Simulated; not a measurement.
## Is this Al2GaN3 stable against decomposition?

The calculation used an electronic-structure code, DFT PBE, scalar-relativistic, plane waves, PAW. All cells share a 420 eV cutoff and Γ-centred k meshes spaced about 0.3 Å⁻¹ or finer (0.25 for metals, 2π included). No spin polarisation.

The zero of energy is the elements' standard structures at the same level (N₂ as a molecule); no fitted shifts are applied.

Temperature and zero-point effects are left out.

The competitors are the elements and 6 reference phases of this chemical system (from databases or known types: Al2GaN3, Al3GaN4, AlGa3N4, AlGaN2, AlN, GaN), relaxed at the same level; other known phases may be missing.

The candidate was reached from: a cell proposed by chemical analogy.

```cif
data_structure
_symmetry_space_group_name_H-M 'Cmc2_1'
_symmetry_Int_Tables_number 36
_cell_length_a 9.4725
_cell_length_b 5.4664
_cell_length_c 5.1026
_cell_angle_alpha 90.000
_cell_angle_beta 90.000
_cell_angle_gamma 90.000
_cell_volume 264.21
loop_
_atom_site_label
_atom_site_type_symbol
_atom_site_symmetry_multiplicity
_atom_site_Wyckoff_symbol
_atom_site_fract_x
_atom_site_fract_y
_atom_site_fract_z
_atom_site_occupancy
Al1 Al 8 b 0.66787 0.83429 0.00026 1
Ga1 Ga 4 a 0.00000 0.83086 0.00079 1
N1 N 8 b 0.82875 0.66196 0.87505 1
N2 N 4 a 0.00000 0.17547 0.88860 1
```

Question: Where does it stand against these competitors?

Answer: Too close to call. Its formation energy is -1.057 eV/atom. The lowest competing mixture at this composition is this:

```csv
phase,space group,source,share of atoms,ΔE_f (eV/atom)
AlN,P6_3mc (No. 186),Materials Project,0.6667,-1.368
GaN,P6_3mc (No. 186),Materials Project,0.3333,-0.443
```

The mixture lies at -1.060 eV/atom, and the candidate lies level with it within the noise. The candidate matches no cell in the subsets of the Crystallography Open Database and the Materials Project at hand.
